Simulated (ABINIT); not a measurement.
# TiS (P-6m2) in ABINIT: reference runs

How does TiS come out in PBE? The cell is run as given and disturbed.

Program: ABINIT 10.8.3 (patched build). These are calculated values, not measurements. Logs are shortened: lines on timing, memory, paths and dates and some standing lists are left out, and cuts for length are marked. The log counts tension as positive stress, the text compression.

**1. Starting point**

The structure is hexagonal, space group P-6m2 (No. 187). The conventional cell has a = 3.609 Å, b = 3.609 Å, c = 3.522 Å, α = 90.00°, β = 90.00°, γ = 120.00°. Ti (site symmetry -6m2) is surrounded by 6 S at 2.73 Å. S (site symmetry -6m2) is surrounded by 6 Ti at 2.73 Å.

The cell comes from a database or a generator and needn't be the stable form of this composition.

**2. Single point, PBE**

Contents of run.abi:

```
# Pseudopotentials
pp_dirpath "./"
pseudos "Ti.GGA_PBE-JTH.xml, S.GGA_PBE-JTH.xml"

# Structure
acell 3*1.0 Angstrom
rprim
     3.6086577700     0.0000000000     0.0000000000
    -1.8043288800     3.1251893000     0.0000000000
     0.0000000000     0.0000000000     3.5218711900
ntypat 2
znucl 22 16
natom 2
typat 1 2
xred
     0.0000000000     0.0000000000     0.0000000000
     0.6666666667     0.3333333333     0.5000000000

# Plane-wave basis
ecut 20.0
pawecutdg 40.0

# k points
kptopt 1
ngkpt 9 9 8
nshiftk 1
shiftk 0.0 0.0 0.0

# Exchange and correlation
ixc 11

# Bands and occupations
nband 13
occopt 3
tsmear 0.05 eV

# SCF cycle
nstep 100
tolvrs 1.0e-9

# Output
iomode 3
prtwf 0
prteig 0
prtebands 0
prtden 1
prtvha 1
prtvclmb 1
prtpot 1
```

Potentials or basis: JTH PAW PBE v2.0.

Launch:

```sh
$ abinit run.abi > log 2>&1
```

run.abo:

```text
.Version 10.8.3 of ABINIT
 Symmetries : space group P-6 m 2 (#187); Bravais hP (primitive hexag.)
================================================================================
 Values of the parameters that define the memory need of the present run
     intxc =       0    ionmov =       0      iscf =      17    lmnmax =      18
     lnmax =       6     mgfft =      30  mpssoang =       3    mqgrid =    3001
     natom =       2  nloc_mem =       2    nspden =       1   nspinor =       1
    nsppol =       1      nsym =      12    n1xccc =       1    ntypat =       2
    occopt =       3   xclevel =       2
       mpw =        1158          nfft =       27000          nkpt =          60
 PAW method is used; the additional fine FFT grid is defined by:
   mgfftf=        40    nfftf =     64000
================================================================================
================================================================================

--------------------------------------------------------------------------------
------------- Echo of variables that govern the present computation ------------
--------------------------------------------------------------------------------
 -outvars: echo values of preprocessed input variables --------
            acell      1.8897261259E+00  1.8897261259E+00  1.8897261259E+00 Bohr
              amu      4.78800000E+01  3.20660000E+01
             ecut      2.00000000E+01 Hartree
                       outvar_i_n : Printing only first  50 k-points.
              ixc          11
                       outvar_i_n : Printing only first  50 k-points.
         kptrlatt        9    0    0      0    9    0      0    0    8
          kptrlen      5.32429760E+01
            natom           2
            nband          13
            ngfft          30      30      30
          ngfftdg          40      40      40
             nkpt          60
            nstep         100
             nsym          12
           ntypat           2
                       prtocc : prtvol=0, do not print more k-points.
           occopt           3
        pawecutdg      4.00000000E+01 Hartree
         pawxcdev           0
        prtebands           0
           prteig           0
           prtpot           1
         prtvclmb           1
           prtvha           1
            prtwf           0
            rprim      3.6086577700E+00  0.0000000000E+00  0.0000000000E+00
                      -1.8043288800E+00  3.1251893000E+00  0.0000000000E+00
                       0.0000000000E+00  0.0000000000E+00  3.5218711900E+00
          spgroup         187
           tolvrs      1.00000000E-09
           tsmear      1.83746611E-03 Hartree
            typat      1  2
           useylm           1
                       outvars : Printing only first  50 k-points.
           xangst      0.0000000000E+00  0.0000000000E+00  0.0000000000E+00
                       1.8043288867E+00  1.0417297667E+00  1.7609355950E+00
            xcart      0.0000000000E+00  0.0000000000E+00  0.0000000000E+00
                       3.4096874369E+00  1.9685839562E+00  3.3276859999E+00
             xred      0.0000000000E+00  0.0000000000E+00  0.0000000000E+00
                       6.6666666667E-01  3.3333333333E-01  5.0000000000E-01
            znucl       22.00000   16.00000

================================================================================

 chkinp: Checking input parameters for consistency.

================================================================================
== DATASET  1 ==================================================================

--- !DatasetInfo
iteration_state: {dtset: 1, }
dimensions: {natom: 2, nkpt: 60, mband: 13, nsppol: 1, nspinor: 1, nspden: 1, mpw: 1158, }
cutoff_energies: {ecut:  20.0, pawecutdg:  40.0, }
electrons: {nelect:   1.80000000E+01, charge:   0.00000000E+00, occopt:   3.00000000E+00, tsmear:   1.83746611E-03, }
meta: {optdriver: 0, ionmov: 0, optcell: 0, iscf: 17, paral_kgb: 0, }
...

 Exchange-correlation functional for the present dataset will be:
  GGA: Perdew-Burke-Ernzerhof functional - ixc=11
  J.P.Perdew, K.Burke, M.Ernzerhof, PRL 77, 3865 (1996)

 Real(R)+Recip(G) space primitive vectors, cartesian coordinates (Bohr,Bohr^-1):
 R(1)=  6.8193749  0.0000000  0.0000000  G(1)=  0.1466410  0.0846632  0.0000000
 R(2)= -3.4096874  5.9057519  0.0000000  G(2)=  0.0000000  0.1693265  0.0000000
 R(3)=  0.0000000  0.0000000  6.6553720  G(3)=  0.0000000  0.0000000  0.1502546
 Unit cell volume ucvol=  2.6803536E+02 bohr^3
 Angles (23,13,12)=  9.00000000E+01  9.00000000E+01  1.20000000E+02 degrees

 Coarse grid specifications (used for wave-functions):

 getcut: wavevector=  0.0000  0.0000  0.0000  ngfft=  30  30  30
         ecut(hartree)=     20.000   => boxcut(ratio)=   2.18685

 Fine grid specifications (used for densities):

 getcut: wavevector=  0.0000  0.0000  0.0000  ngfft=  40  40  40
         ecut(hartree)=     40.000   => boxcut(ratio)=   2.06025

--- Pseudopotential description ------------------------------------------------
- pspini: atom type   1  psp file is ./Ti.GGA_PBE-JTH.xml
 Pseudopotential format is: paw10
 basis_size (lnmax)=  6 (lmn_size= 18), orbitals=   0   0   1   1   2   2
 Spheres core radius: rc_sph= 2.30802695
 Shapefunction is BESSEL type: shapef(r,l)=aa(1,l)*jl(q(1,l)*r)+aa(2,l)*jl(q(2,l)*r)
 Radius for shape functions =  2.01037111
 Compensation charge density is not taken into account in XC energy/potential

- pspini: atom type   2  psp file is ./S.GGA_PBE-JTH.xml
 Pseudopotential format is: paw10
 basis_size (lnmax)=  4 (lmn_size=  8), orbitals=   0   0   1   1
 Spheres core radius: rc_sph= 1.90380259
 Shapefunction is SIN type: shapef(r)=[sin(pi*r/rshp)/(pi*r/rshp)]**2
 Radius for shape functions =  1.40128485
 Compensation charge density is not taken into account in XC energy/potential

   5.17146472E+02                                ecore*ucvol(ha*bohr**3)
--------------------------------------------------------------------------------

================================================================================

--- !BeginCycle
iteration_state: {dtset: 1, }
solver: {iscf: 17, nstep: 100, nline: 4, wfoptalg: 10, }
tolerances: {tolvrs: 1.00E-09, }
...

     iter   Etot(hartree)      deltaE(h)  residm     nres2
 ETOT  1  -67.400242266655    -6.740E+01 6.905E+00 4.787E+00
 ETOT  2  -69.076536838206    -1.676E+00 1.151E-01 6.615E+00
 ETOT  3  -69.051973188182     2.456E-02 2.215E-01 7.775E-01
 ETOT  4  -69.051358081315     6.151E-04 2.823E-02 5.868E-02
 ETOT  5  -69.051700425658    -3.423E-04 7.591E-03 3.869E-03
 ETOT  6  -69.051712000465    -1.157E-05 3.081E-03 7.490E-04
 ETOT  7  -69.051710995205     1.005E-06 1.271E-03 1.984E-04
 ETOT  8  -69.051710668023     3.272E-07 5.063E-04 1.541E-05
 ETOT  9  -69.051710711314    -4.329E-08 1.960E-04 6.659E-06
 ETOT 10  -69.051710697344     1.397E-08 1.957E-04 2.364E-07
 ETOT 11  -69.051710698742    -1.398E-09 4.919E-05 8.575E-09
 ETOT 12  -69.051710698793    -5.147E-11 1.332E-04 2.622E-10

 At SCF step   12       nres2   =  2.62E-10 < tolvrs=  1.00E-09 =>converged.

 Cartesian components of stress tensor (hartree/bohr^3)
  sigma(1 1)=  6.78492223E-04  sigma(3 2)=  0.00000000E+00
  sigma(2 2)=  6.78492235E-04  sigma(3 1)=  0.00000000E+00
  sigma(3 3)=  8.22900260E-04  sigma(2 1)= -1.26020888E-11

--- !ResultsGS
iteration_state: {dtset: 1, }
comment   : Summary of ground state results
lattice_vectors:
- [  6.8193749,   0.0000000,   0.0000000, ]
- [ -3.4096874,   5.9057519,   0.0000000, ]
- [  0.0000000,   0.0000000,   6.6553720, ]
lattice_lengths: [   6.81937,    6.81937,    6.65537, ]
lattice_angles: [ 90.000,  90.000, 120.000, ] # degrees, (23, 13, 12)
lattice_volume:   2.6803536E+02
convergence: {deltae: -5.147E-11, res2:  2.622E-10, residm:  1.332E-04, diffor: null, }
etotal    :  -6.90517107E+01
entropy   :   0.00000000E+00
fermie    :   2.45812909E-01
cartesian_stress_tensor: # hartree/bohr^3
- [  6.78492223E-04,  -1.26020888E-11,   0.00000000E+00, ]
- [ -1.26020888E-11,   6.78492235E-04,   0.00000000E+00, ]
- [  0.00000000E+00,   0.00000000E+00,   8.22900260E-04, ]
pressure_GPa:  -2.1378E+01
xred      :
- [  0.0000E+00,   0.0000E+00,   0.0000E+00, Ti]
- [  6.6667E-01,   3.3333E-01,   5.0000E-01,  S]
cartesian_forces: # hartree/bohr
- [ -3.15881766E-27,   7.65972577E-27,  -0.00000000E+00, ]
- [  3.15881766E-27,  -7.65972577E-27,  -0.00000000E+00, ]
force_length_stats: {min:   8.28550107E-27, max:   8.28550107E-27, mean:   8.28550107E-27, }
...

 Integrated electronic density in atomic spheres:
 ------------------------------------------------
 Atom  Sphere_radius  Integrated_density
    1        2.30803          9.93231843
    2        1.90380          3.52533938

================================================================================

 ----iterations are completed or convergence reached----

 Mean square residual over all n,k,spin=   23.622E-08; max=  13.320E-05
 reduced coordinates (array xred) for    2 atoms
       0.000000000000      0.000000000000      0.000000000000
       0.666666666667      0.333333333333      0.500000000000
 rms dE/dt=  4.1323E-26; max dE/dt=  6.0315E-26; dE/dt below (all hartree)
    1       0.000000000000     -0.000000000000      0.000000000000
    2       0.000000000000      0.000000000000      0.000000000000

 cartesian coordinates (angstrom) at end:
    1      0.00000000000000     0.00000000000000     0.00000000000000
    2      1.80432888666667     1.04172976666667     1.76093559500000

 cartesian forces (hartree/bohr) at end:
    1     -0.00000000000000     0.00000000000000    -0.00000000000000
    2      0.00000000000000    -0.00000000000000    -0.00000000000000
 frms,max,avg= 4.7836363E-27 7.6597258E-27   0.000E+00  0.000E+00  0.000E+00 h/b

 cartesian forces (eV/Angstrom) at end:
    1     -0.00000000000000     0.00000000000000    -0.00000000000000
    2      0.00000000000000    -0.00000000000000    -0.00000000000000
 frms,max,avg= 2.4598447E-25 3.9387894E-25   0.000E+00  0.000E+00  0.000E+00 e/A
 length scales=  1.889726125908  1.889726125908  1.889726125908 bohr
              =  1.000000000000  1.000000000000  1.000000000000 angstroms
 Fermi (or HOMO) energy (hartree) =   0.24581   Average Vxc (hartree)=  -0.37563
 Eigenvalues (hartree) for nkpt=  60  k points:
 kpt#   1, nband= 13, wtk=  0.00154, kpt=  0.0000  0.0000  0.0000 (reduced coord)
  -1.88013   -1.00888   -1.00375   -1.00375   -0.27912    0.14301    0.14301    0.14857
   0.19392    0.27511    0.27511    0.30278    0.30352
      occupation numbers for kpt#   1
   2.00000    2.00000    2.00000    2.00000    2.00000    2.00000    2.00000    2.00000
   2.00000    0.00000    0.00000    0.00000    0.00000
 prteigrs : prtvol=0 or 1, do not print more k-points.

--- !EnergyTerms
iteration_state     : {dtset: 1, }
comment             : Components of total free energy in Hartree
kinetic             :  1.19951737438288E+01
hartree             :  1.54247290514444E+01
xc                  : -6.83475722618074E+00
Ewald energy        : -4.78383407337720E+01
psp_core            :  1.92939642880521E+00
local_psp           : -4.55524625663369E+01
PAW spherical_terms :  1.82474095745963E+00
internal            : -6.90515203447516E+01
'-kT*entropy'       : -1.88777830334097E-04
total_energy        : -6.90517091225819E+01
total_energy_eV     : -1.87899272787971E+03
...

--- !EnergyTermsDC
iteration_state     : {dtset: 1, }
comment             : '"Double-counting" decomposition of free energy'
band_energy         : -9.27869685962666E+00
Ewald energy        : -4.78383407337720E+01
psp_core            :  1.92939642880521E+00
xc_dc               : -1.49812810860692E+01
PAW spherical_terms :  1.11740032969991E+00
internal            : -6.90515219209627E+01
'-kT*entropy'       : -1.88777830334097E-04
total_energy_dc     : -6.90517106987931E+01
total_energy_dc_eV  : -1.87899277077060E+03
...

--- !EnergyTermsWithPAWCore
iteration_state     : {dtset: 1, }
comment             : 'Components of total free energy, including PAW core contributions'
Total energy        : -1.25308440173387E+03
Total energy DC     : -1.25308440331008E+03
Total energy (eV)   : -3.40981636543943E+04
Total energy DC (eV): -3.40981636972852E+04
...

 Cartesian components of stress tensor (hartree/bohr^3)
  sigma(1 1)=  6.78492223E-04  sigma(3 2)=  0.00000000E+00
  sigma(2 2)=  6.78492235E-04  sigma(3 1)=  0.00000000E+00
  sigma(3 3)=  8.22900260E-04  sigma(2 1)= -1.26020888E-11

-Cartesian components of stress tensor (GPa)         [Pressure= -2.1378E+01 GPa]
- sigma(1 1)=  1.99619304E+01  sigma(3 2)=  0.00000000E+00
- sigma(2 2)=  1.99619307E+01  sigma(3 1)=  0.00000000E+00
- sigma(3 3)=  2.42105615E+01  sigma(2 1)= -3.70766253E-07

== END DATASET(S) ==============================================================
================================================================================

 -outvars: echo values of variables after computation  --------
            acell      1.8897261259E+00  1.8897261259E+00  1.8897261259E+00 Bohr
           etotal     -6.9051710699E+01
            fcart     -3.1588176635E-27  7.6597257699E-27 -0.0000000000E+00
                       3.1588176635E-27 -7.6597257699E-27 -0.0000000000E+00
            rprim      3.6086577700E+00  0.0000000000E+00  0.0000000000E+00
                      -1.8043288800E+00  3.1251893000E+00  0.0000000000E+00
                       0.0000000000E+00  0.0000000000E+00  3.5218711900E+00
           strten      6.7849222306E-04  6.7849223508E-04  8.2290025970E-04
                       0.0000000000E+00  0.0000000000E+00 -1.2602088788E-11
           xangst      0.0000000000E+00  0.0000000000E+00  0.0000000000E+00
                       1.8043288867E+00  1.0417297667E+00  1.7609355950E+00
             xred      0.0000000000E+00  0.0000000000E+00  0.0000000000E+00
                       6.6666666667E-01  3.3333333333E-01  5.0000000000E-01
 Calculation completed.
```

It took 19 s on 1 thread of Intel Xeon 6975P-C (Granite Rapids), shared host; peak memory 0.13 GiB.

What came out:

| Property | Result |
| --- | --- |
| Free energy | -1878.9928 eV |
| Pressure | -21.4 GPa |
| Band gap on the k mesh | none (metal or under the smearing width) |
| Valence electrons inside the program's atomic spheres | Ti 9.93; S 3.53 |

Stress tensor (GPa, compression positive):
```
-19.96   0.00   0.00
  0.00 -19.96   0.00
  0.00   0.00 -24.21
```

Caveat: so large a pressure means that the cell lies far from this level's equilibrium, or that cutoff or potentials fall short.

**3. Single point, PBE (atoms moved at random, drawn with an rms of 0.05 Å)**

Contents of run.abi:

```
# Pseudopotentials
pp_dirpath "./"
pseudos "Ti.GGA_PBE-JTH.xml, S.GGA_PBE-JTH.xml"

# Structure
acell 3.60865777 3.6086577654 3.52187119 Angstrom
rprim
     1.0000000000     0.0000000000     0.0000000000
    -0.4999999992     0.8660254042     0.0000000000
     0.0000000000     0.0000000000     1.0000000000
ntypat 2
znucl 22 16
natom 2
typat 1 2
xred
     0.0093260000     0.0036170000    -0.0150200000
     0.6498540000     0.3290120000     0.5059820000
chkprim 0
chksymtnons 0
tolsym 1.0e-6

# Plane-wave basis
ecut 544.227725 eV
pawecutdg 40.0

# k points
kptopt 1
ngkpt 9 9 8
nshiftk 1
shiftk 0.0 0.0 0.0

# Exchange and correlation
ixc 11

# Bands and occupations
nband 13
occopt 3
tsmear 0.05 eV

# SCF cycle
nstep 100
tolvrs 1.0e-9

# Output
iomode 3
prtwf 0
prtden 0
prteig 0
prtebands 0
enunit 2
```

Potentials or basis: JTH PAW PBE v2.0.

Launch:

```sh
$ abinit run.abi > log 2>&1
```

It took 99 s on 1 thread of Intel Xeon 6975P-C (Granite Rapids), shared host; peak memory 0.27 GiB.

It converged, with:

```yaml
Free_energy: -1878.9804 eV
Pressure: -21.0 GPa
Largest_force: 0.283 eV/Å
Band_gap_on_the_k_mesh: none (metal or under the smearing width)
Valence_electrons_inside_the_program's_atomic_spheres: Ti 9.94; S 3.53
```

Forces on the atoms (eV/Å):
```
Ti  -0.269 -0.083  0.030
S    0.269  0.083 -0.030
```

Stress tensor (GPa, compression positive):
```
-19.80  -0.36  -0.41
 -0.36 -19.61  -0.16
 -0.41  -0.16 -23.61
```

Levels at points of the mesh, in eV from the Fermi level:
```
           k point  band 6  band 7  band 8  band 9  band 10  band 11  band 12  band 13
(0.00, 0.00, 0.00)   -2.82   -2.81   -2.70   -1.35     0.74     0.85     1.34     1.68
(0.00, 0.00, 0.50)   -6.53   -2.63   -2.21   -0.04    -0.02     0.97     0.98     1.51
```
